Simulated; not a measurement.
# Notes on RbFeF$_{3}$

```yaml
crystal:
  lattice:
    - [4.17349, 0.00000, 0.00000]
    - [0.00000, 4.17349, 0.00000]
    - [0.00000, 0.00000, 4.17349]
  atoms:
    - { symbol: Fe, position: [0.00000, 0.00000, 0.00000] }
    - { symbol: F, position: [0.50000, 0.00000, 0.00000] }
    - { symbol: F, position: [0.00000, 0.50000, 0.00000] }
    - { symbol: F, position: [0.00000, 0.00000, 0.50000] }
    - { symbol: Rb, position: [0.50000, 0.50000, 0.50000] }
```

The numbers come from plane-wave PAW DFT: PBE, with U_eff = 2.84 eV on Fe d (all-electron-ortho-atomic projectors), collinear spin, 420 eV, 4×4×4 Γ-centred k points, fermi-dirac occupations (width 0.0181 eV). Nothing was relaxed.

Magnetic state (reached from a saved solution, and it need not be the lowest): Fe1 up.

Question: Which orbitals make up the band edges?

Answer: Within 0.7 eV of the edges, the states project mainly on Fe d (90 %) below the gap and on Fe d (95 %) above it.

Question: How large are the moments?

Answer: Fe1 +3.74 μB of spin moment in Bader basins; net size 4.00 μB a cell.

Question: Which element gives electrons and which takes them?

Answer: Bader charges in e: Rb +0.89, Fe +1.55, F -0.81. In the mean Fe gives up most and F takes most.

Question: What does the stress say?

Answer: The pressure is 4.0 GPa (compression positive), so with the atoms held at these fractions the cell would first expand. The principal stresses 2.3, 4.5, 5.1 GPa differ, so its shape would change too.

Question: What do density and ELF say about some of the short contacts?

Answer: Fe–F at 2.09 Å: least valence density 0.40 e/Å³ and ELF 0.09 there. Rb–F at 2.95 Å: least valence density 0.08 e/Å³ and ELF 0.03 there, a closed-shell (ionic or weak) contact. These are pseudo-fields; inside the PAW spheres they differ from the all-electron ones.

Question: Is there a gap, and of what kind?

Answer: The gap is 2.02 eV, indirect or between spins (the least direct gap found is 2.47 eV). A semilocal functional usually gives too small a gap.

Origin: a known structure type with other elements, at an estimated volume, so it need not be a known compound. Caveats: gaps of Fe, Co and Ni magnets come out low on these datasets.

Timing: the run behind this (5 atoms in its input) took 66 s of wall time on one thread (processor not recorded). The program was a development build.
